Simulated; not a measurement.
## Equation of state of magnesium, hcp

These are results of DFT, PBEsol, plane waves (420 eV) with PAW, scalar-relativistic, not measurements. The PAW files were generated under PBE, with cores re-solved for the functional.

The cell is scaled uniformly from the relaxed one, with fractional coordinates and shape fixed. Energies are extrapolated to zero smearing, pressures are those at the given smearing. Magnetic state: spin not included.

| V (Å³/atom) | E − E₀ (meV/atom) | P (GPa) |
| --- | --- | --- |
| 19.798 | 47.5 | 6.24 |
| 20.698 | 19.8 | 3.76 |
| 21.598 | 4.7 | 1.74 |
| 22.498 | 0.0 | 0.08 |
| 23.398 | 3.7 | -1.28 |
| 24.298 | 14.4 | -2.40 |
| 25.198 | 30.7 | -3.31 |

Task: Fit a third-order Birch-Murnaghan equation.

Result: V₀ = 22.52 Å³/atom, B₀ = 37 GPa, B₀′ = 4.0.

Timing: 7 timed runs behind this (PBEsol equation of state; inputs of 2 atoms) took 0.94 to 1.2 s of wall time each (median 1.1 s), on 4 threads (processor not recorded). The program was a development build.
